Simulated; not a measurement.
## Cs2GeS4, a known structure type with other elements, at an estimated volume

```
CELL_PARAMETERS angstrom
-0.01931 7.09389 0.09151
7.50216 -3.56624 0.04412
-2.24275 3.44944 -7.81717
ATOMIC_POSITIONS crystal
Cs 0.16293 0.04204 0.71042
Cs 0.84323 0.95971 0.27764
Cs 0.41538 0.67608 0.84132
Cs 0.59615 0.33410 0.15923
Ge 0.16964 0.62108 0.31300
Ge 0.83197 0.36166 0.69315
S 0.31254 0.89689 0.26734
S 0.70111 0.09258 0.72266
S 0.12793 0.35252 0.11916
S 0.87459 0.64276 0.88971
S 0.29607 0.63451 0.46749
S 0.15768 0.37133 0.53437
S 0.67026 0.36707 0.53698
S 0.81599 0.62320 0.46376
```

Method: r2SCAN, no spin polarisation; PAW, plane waves to 500 eV, 3×3×3 (shifted by 0, 0.5, 0.5 steps) mesh, fermi-dirac occupations (width 0.1 eV), atoms fixed.

Q: What is the character of the valence top and the conduction bottom?

A: Within 0.7 eV of the edges, the states project mainly on S p (94 %) below the gap and on S p (80 %) above it.

Q: How is the charge shared?

A: Bader charges in e: Cs +0.81, Ge +1.44, S -1.05 to -0.50. In the mean Ge gives up most and S takes most.

Q: Is the cell too large or too small?

A: The pressure is 4.9 GPa (compression positive), so with the atoms held at these fractions the cell would first expand; the forces are large, so a full relaxation may end otherwise. The principal stresses -1.7, 3.5, 12.8 GPa differ, so its shape would change too.

Q: What is the formation energy?

A: -0.78 eV an atom against the elements' usual phases (free molecules for gases, crystals otherwise, with no correction for O₂ or N₂), so it is bound against them; other compounds may still compete. Relaxing would lower it.

Q: What is the band gap?

A: The gap on the k mesh is 1.77 eV; the mesh may miss the band edges, so the true gap of this level can be smaller.

Origin: a known structure type with other elements, at an estimated volume, so it need not be a known compound. Caveats: an odd or shifted mesh can miss the band edges, so this level's true gap may be smaller; atoms or cell far from equilibrium.

Timing: the run behind this (14 atoms in its input) took 5.5 min of wall time on one thread (processor not recorded). The program was a development build.
